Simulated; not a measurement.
The calculation used DFT PBE, scalar-relativistic, plane waves, PAW. All cells share a 420 eV cutoff and Γ-centred k meshes spaced at most about 0.3 Å⁻¹ (2π included). No spin polarisation.

Each guess is relaxed in cell and atoms at zero pressure, on a coarse mesh first where it starts far from rest and then on a converged one. The steps can't lower the symmetry of the start, but it can rise. Energies are static (0 K, no zero-point motion).

Two unrelaxed guesses for Zn2CdO3:

A.

```xyz
6
Lattice="-1.6803 1.6803 7.1287 1.6803 -1.6803 7.1287 1.6803 1.6803 -7.1287" Properties=species:S:1:pos:R:3 pbc="T T T"
Zn    0.0000    0.0000   11.8812
Zn    0.0000    0.0000    2.3763
Cd    0.0000    0.0000    7.1287
O     1.6803    0.0000    5.9406
O     1.6803    0.0000    1.1881
O     0.0000    1.6803    3.5644
```

B.

```xyz
12
Lattice="3.3824 0.0000 0.0000 -1.6912 2.9293 0.0000 0.0000 0.0000 16.2505" Properties=species:S:1:pos:R:3 pbc="T T T"
Zn    0.0000    1.9528    0.0000
Zn    0.0000    1.9528    5.4168
Zn    1.6912    0.9764    8.1252
Zn    1.6912    0.9764   13.5420
Cd    0.0000    1.9528   10.8337
Cd    1.6912    0.9764    2.7085
O     0.0000    1.9528    2.0698
O     0.0000    1.9528    7.4866
O     0.0000    1.9528   12.9034
O     1.6912    0.9764    4.7781
O     1.6912    0.9764   10.1951
O     1.6912    0.9764   15.6118
```

Problem. Do they relax into the same structure? If not, which is lower?

Solution. No. A ends lower, by 14 meV/atom. A: I-4m2 at 13.4 Å³/atom → I-4m2 at 13.7 Å³/atom; B: P6_3mc at 13.4 Å³/atom → P6_3mc at 13.7 Å³/atom. Counting O atoms around Cd and Zn (those within 1.25 times the shortest such distance or 1.15 times the sum of covalent radii, 1.27 where that leaves under three), the end of A and the end of B both have Zn 4, Cd 4. End of A. Conventional cell: a = 3.363 Å, c = 14.520 Å. Zn is surrounded by 4 O at 2.01 Å; Cd has 4 O at 2.21 Å; O on a site of symmetry 2mm is surrounded by 2 Zn at 2.01 Å and 2 Cd at 2.21 Å; 1 more site not described. End of B. Conventional cell: a = 3.374 Å, c = 16.706 Å. Zn on its first site is surrounded by 4 O at 1.97–2.04 Å; Cd has 4 O at 2.17–2.23 Å; around O on its first site lie 1 Zn at 1.97 Å and 3 Cd at 2.17 Å; 3 more sites not described.

Ends held by symmetry can be saddle points.
